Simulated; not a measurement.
# Structure optimisation: hafnium, diamond

Method: DFT, PBEsol, plane waves (420 eV) with PAW, scalar-relativistic. The PAW files were generated under PBE, with cores re-solved for the functional.

k-point mesh 9×9×9, Fermi-Dirac smearing 0.1 eV, no spin polarisation. Cell and atoms relax.

Starting structure:

```yaml
crystal:
  lattice:
    - [0.00000, 3.11458, 3.11458]
    - [3.11458, 0.00000, 3.11458]
    - [3.11458, 3.11458, 0.00000]
  atoms:
    - { symbol: Hf, position: [0.12500, 0.12500, 0.12500] }
    - { symbol: Hf, position: [0.87500, 0.87500, 0.87500] }
```

Task: The pressure at the start is 2.2 GPa. By how much does the volume change?

Result: From 30.21 to 32.37 Å³ per atom, 7.1 %. The final cell has a = 6.374 Å.

Task: How much energy does the relaxation gain?

Result: 14.1 meV per atom.

The PBEsol relaxation behind this (2 atoms in its input) took 7 s of wall time on 2 threads (processor not recorded). The program was a development build.
